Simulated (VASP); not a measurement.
# KI: optical spectrum of independent particles, by functional

KI, Cmcm (no. 63), 4 atoms in the cell.

| Functional | ε at zero frequency, electronic | Refractive index at 633 nm | Refractive index at 1064 nm | Direct gap on the mesh (eV) |
|---|---|---|---|---|
| PBE | 3.07 | 1.81 | 1.77 | 3.74 |
| HSE06 | 2.70 | 1.68 | 1.66 | 4.74 |
| DDH | 2.19 | 1.49 | 1.48 | 6.61 |
| PBE0 | 2.44 | 1.59 | 1.57 | 5.43 |

Limits: this is another structure than the stable one of the compound; the 4×4×2 mesh is coarse for a spectrum: peaks stand apart that a denser mesh merges, and ε at zero frequency comes out too high; spin-orbit coupling is left out, which can matter with atoms this heavy; the pull between electron and hole is left out; row 1: the onset follows the functional's gap, which semilocal functionals usually make too small; ε and the spectrum are means over the tensor's diagonal, which can differ by direction here.

## Input of the first row

INCAR:
```
ALGO = Normal
CSHIFT = 0.1
EDIFF = 1E-7
ENCUT = 300
GGA = PE
ISMEAR = 0
KPAR = 4
LASPH = T
LCHARG = F
LOPTICS = T
LWAVE = T
NBANDS = 40
NEDOS = 2000
PREC = Accurate
SIGMA = 0.02
```

KPOINTS:
```
k-points
0
Gamma
  4 4 2
```

POSCAR:
```
KI
1.0
    2.5126600000     -4.2552270000      0.0000000000
    2.5126600000      4.2552270000      0.0000000000
    0.0000000000      0.0000000000      8.6765890000
I K
2 2
Direct
    0.1597700000      0.8402300000      0.7500000000
    0.8402300000      0.1597700000      0.2500000000
    0.5000000000      0.5000000000      0.0000000000
    0.5000000000      0.5000000000      0.5000000000
```

Commands:
```
cat potpaw_PBE.64/I/POTCAR potpaw_PBE.64/K_sv/POTCAR > POTCAR
mpirun -np 4 vasp_std > vasp.out
```

VASP 6.6.1 took 12 s on 4 cores (Intel Xeon 6975P-C (Granite Rapids)), a shared host.
